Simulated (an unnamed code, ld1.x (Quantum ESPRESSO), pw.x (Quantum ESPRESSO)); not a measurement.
From atom to crystal: RRKJ potential for W (Z = 74)

* Element: W
* Generator: ld1.x (Quantum ESPRESSO) 7.5
* Type: norm-conserving RRKJ (Kleinman–Bylander form)
* Functional: PBE
* Relativity: scalar-relativistic
* Frozen core: [Xe] 4f14
* Valence charge: 6
* Reference configuration: 5d4 6s2 6p0
* Partial waves: 6p (bound, empty): rc 4.10 bohr; 5d (bound): rc 2.45 bohr; 6s (bound): rc 2.35 bohr
* Local potential: the s channel
* Core correction: a·sin(br)/r model core inside 2.30 bohr
* rho0: 0.001

Crystal test: bcc W in pw.x 7.5, no spin, 14³ k-points, Fermi–Dirac smearing 0.01 Ry, cutoffs 50/200 Ry. The reference is all-electron LAPW (unnamed code) with the same functional, mesh and smearing; V0 and B0 come from Birch–Murnaghan fits to the pressures at five volumes. Errors are pseudo minus all-electron; Δ is the rms difference of the E(V) curves that follow from these fits, minima aligned, over ±6 % about the mean V0. Mesh and smearing are coarse, so the numbers serve the comparison and aren't converged zero-temperature values; the lattice is a test structure that the element need not adopt.

```json
{"V (Å³/atom)": "15.323", "P all-electron (GPa)": "17.51", "P pseudo (GPa)": "22.89"}
{"V (Å³/atom)": "15.727", "P all-electron (GPa)": "8.35", "P pseudo (GPa)": "13.25"}
{"V (Å³/atom)": "16.130", "P all-electron (GPa)": "0.30", "P pseudo (GPa)": "4.75"}
{"V (Å³/atom)": "16.533", "P all-electron (GPa)": "-6.79", "P pseudo (GPa)": "-2.72"}
{"V (Å³/atom)": "16.936", "P all-electron (GPa)": "-13.02", "P pseudo (GPa)": "-9.29"}
```

All-electron: a0 = 3.184 Å (V0 = 16.15 Å³/atom), B0 = 300.6 GPa.

Pseudopotential: mean pressure error (GPa): +4.51; a0 (Å): 3.200; a0 error (%): +0.48; B0 error (%): -0.7; Δ (meV/atom): 15.4. The largest radius (4.10 bohr) exceeds half the bond length (2.60 bohr), so the spheres overlap, which is one possible source of error among others.

Problem. At the middle volume, how do free energy and pressure move when the wave cutoff is lowered (ecutrho kept at four times it)?

Solution.

| cutoff (Ry) | shift of F (meV/atom) | shift of P (GPa) |
| --- | --- | --- |
| 22 | +186.6 | -13.59 |
| 30 | +3.4 | -0.08 |
| 40 | +0.9 | -0.02 |

The run at the middle volume (104 k-points, 8 iterations) took about 8.4 s on one core of a shared host (Neoverse-V1, 32 threads, 247 GiB, load 16).
